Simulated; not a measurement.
## Ge started on a F site in rocksalt LiF, 64 atoms, charge +1

All numbers come from an electronic-structure code (PAW, plane waves, no spin–orbit coupling) at the single k point (¼, ¼, ¼) without its symmetry partners. The atoms were relaxed with PBEsol in a fixed cell; other functionals are single points on those atoms unless said otherwise. The valence top and gap of the host come from its small cell on a dense mesh, with the band extrema sought between the mesh points, lined up by the mean potential, PBEsol gap 9.05 eV, HSE06 gap 11.54 eV. The charge correction uses an assumed dielectric constant of 9.0.

Relaxed structure:

```
CELL_PARAMETERS angstrom
8.01519 0.00000 0.00000
0.00000 8.01519 0.00000
0.00000 0.00000 8.01519
ATOMIC_POSITIONS crystal
F 0.24978 0.99951 0.99966
F 0.24976 0.99962 0.49956
F 0.24982 0.49966 0.99940
F 0.74978 0.99974 0.99968
F 0.74983 0.99980 0.49955
F 0.74978 0.49967 0.99973
F 0.74998 0.49964 0.49968
F 0.99830 0.24819 0.98998
F 0.98213 0.23194 0.49101
F 0.00353 0.74594 0.99962
F 0.01591 0.73369 0.49956
F 0.49603 0.25343 0.99964
F 0.48366 0.26561 0.49956
F 0.50126 0.75106 0.00916
F 0.51771 0.76764 0.50817
F 0.99830 0.99024 0.24800
F 0.00346 0.99973 0.74600
F 0.98221 0.49116 0.23201
F 0.01630 0.49962 0.73321
F 0.49606 0.99966 0.25324
F 0.50138 0.00902 0.75131
F 0.48306 0.49971 0.26668
F 0.51745 0.50827 0.76715
F 0.24121 0.23184 0.23187
F 0.24979 0.26616 0.73319
F 0.24971 0.73318 0.26628
F 0.25840 0.76728 0.76724
F 0.74026 0.24813 0.24789
F 0.74989 0.25333 0.74599
F 0.74980 0.74583 0.25338
F 0.75920 0.75117 0.75124
Ge 0.25024 0.49951 0.49927
Li 0.99806 0.99621 0.99628
Li 0.99290 0.99081 0.49768
Li 0.99294 0.49784 0.99075
Li 0.96218 0.47084 0.47107
Li 0.50143 0.00301 0.00305
Li 0.50669 0.00870 0.50167
Li 0.50660 0.50143 0.00827
Li 0.53796 0.52925 0.52821
Li 0.24796 0.24264 0.99078
Li 0.22082 0.21171 0.47109
Li 0.25149 0.75638 0.00824
Li 0.27869 0.78750 0.52828
Li 0.74628 0.24808 0.99629
Li 0.74088 0.24295 0.49761
Li 0.75315 0.75130 0.00309
Li 0.75889 0.75675 0.50159
Li 0.24780 0.99099 0.24276
Li 0.25176 0.00842 0.75644
Li 0.22099 0.47083 0.21152
Li 0.27870 0.52832 0.78722
Li 0.74652 0.99628 0.24800
Li 0.75304 0.00298 0.75131
Li 0.74126 0.49770 0.24288
Li 0.75853 0.50149 0.75640
Li 0.98785 0.23769 0.23755
Li 0.99954 0.24951 0.74164
Li 0.99970 0.74181 0.24962
Li 0.00760 0.74971 0.74967
Li 0.49177 0.24955 0.24967
Li 0.50004 0.25743 0.74961
Li 0.49989 0.74993 0.25756
Li 0.51178 0.76176 0.76176
```

Chemical potentials μ are those of reference phases of the elements at zero temperature by the same functional (the usual solids, diamond for C, grey Sn, and the molecules H2, N2, O2, F2, Cl2, Br2 and S8).

| functional | E(defect) − E(host) − Σ nμ + q·E_VBM (eV) | monopole (eV) | alignment (eV) | formation energy at E_F = VBM (eV) | moment (μB) | wall time, shared host |
| --- | --- | --- | --- | --- | --- | --- |
| PBEsol | 7.27 | 0.28 | 0.15 | 7.70 | 0 (no spin) | 35 s on 7 threads of Neoverse-V2 (relaxation) |
| HSE06 | 6.40 | 0.28 | 0.17 | 6.85 | 0 (no spin) | 96 s on 7 threads of Neoverse-V2 |

Problem. How does the monopole term follow by hand for this cubic cell?

Solution. q²·α·e²/(4πε₀)/(2εL) with the Madelung constant α = 2.837 and e²/4πε₀ = 14.40 eV·Å: 1 × 2.837 × 14.40 / (2 × 9.0 × 8.015) = 0.28 eV.

HSE06 one-electron levels near the gap (the ten most localised at most), from the host's valence top, not corrected for the charge's images:

```csv
level (eV),spin,filling,atoms sharing it,element of the atom with most weight
5.73,both,2.00,4.0,Ge
8.06,both,0.00,3.7,Ge
8.07,both,0.00,3.7,Ge
```

All elements are taken at their own reference at once; growth conditions shift these energies, within the limits that competing phases set.

One k point and a cell of this size can leave errors of several tenths of an eV in such numbers.
